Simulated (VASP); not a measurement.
VASP 6.6.1 run: InP

INCAR

```
ENCUT = 520
NELM = 120
LASPH = .TRUE.
SIGMA = 0.02
IBRION = -1
LWAVE = .FALSE.
NBANDS = 16
NSW = 0
LREAL = .FALSE.
EDIFF = 1E-7
ISMEAR = -1
PREC = Accurate
MAGMOM = 2 2
GGA = PE
LCHARG = .FALSE.
ISPIN = 2
ISIF = 2
```

KPOINTS

```
KPOINTS created by Atomic Simulation Environment
0
Gamma
8 8 8
0 0 0
```

POSCAR

```
In P
 1.0000000000000000
     0.0667556006000000    2.9537876380000001    2.9537876380000001
     2.9537876380000001    0.0667556006000000    2.9537876380000001
     3.0205432386000002    3.0205432386000002    0.0000000000000000
 In  P
   1   1
Cartesian
  0.0000000000000000  0.0000000000000000  0.0220193341740513
  1.5102716193000001  1.5102716193000001  1.4548744848259485
```

The recommended PBE PAW datasets give the neutral cell 18 valence electrons.

Command

```
mpirun -np 1 vasp_std
```

OSZICAR

```
N       E                     dE             d eps       ncg     rms          rms(c)
DAV:   1     0.114012192030E+03    0.11401E+03   -0.81865E+03  6104   0.121E+03
DAV:   2     0.288757579814E+00   -0.11372E+03   -0.10883E+03  6800   0.298E+02
DAV:   3    -0.712785159087E+01   -0.74166E+01   -0.73733E+01  7824   0.746E+01
DAV:   4    -0.732316241822E+01   -0.19531E+00   -0.19525E+00  7848   0.132E+01
DAV:   5    -0.733279312197E+01   -0.96307E-02   -0.96305E-02  9064   0.251E+00    0.126E+01
DAV:   6    -0.834278682879E+01   -0.10100E+01   -0.90313E-01  9008   0.124E+01    0.529E+00
DAV:   7    -0.839247342702E+01   -0.49687E-01   -0.20727E-01  6952   0.385E+00    0.253E+00
DAV:   8    -0.838466947244E+01    0.78040E-02   -0.28017E-02  7232   0.115E+00    0.137E+00
DAV:   9    -0.838409289293E+01    0.57658E-03   -0.35885E-03  7544   0.460E-01    0.478E-01
DAV:  10    -0.838479956812E+01   -0.70668E-03   -0.15286E-03  7824   0.338E-01    0.105E-01
DAV:  11    -0.838502185586E+01   -0.22229E-03   -0.19369E-04  7632   0.122E-01    0.689E-02
DAV:  12    -0.838512172998E+01   -0.99874E-04   -0.69988E-05  7520   0.846E-02    0.311E-02
DAV:  13    -0.838515448965E+01   -0.32760E-04   -0.33691E-05  7768   0.412E-02    0.134E-02
DAV:  14    -0.838515710234E+01   -0.26127E-05   -0.39460E-06  7888   0.205E-02    0.328E-03
DAV:  15    -0.838515759565E+01   -0.49331E-06   -0.57473E-07  7464   0.637E-03    0.177E-03
DAV:  16    -0.838515773508E+01   -0.13942E-06   -0.16892E-07  7672   0.240E-03    0.832E-04
DAV:  17    -0.838515772098E+01    0.14096E-07   -0.30103E-08  6200   0.126E-03
   1 F= -.83851577E+01 E0= -.83851577E+01  d E =-.669347E-07  mag=     0.0000
```

It converged. Results: pressure 1.6 GPa; largest force 0.01 eV/Å; magnetic moment of the cell 0.00 μB.

On sound settings PBE gives a gap of 0.41 eV on its mesh and a pressure of 1.6 GPa for the intended cell.

The run took about 2.9 min on one core of a shared host (Intel Xeon Platinum 8488C) and held 0.28 GiB at most.
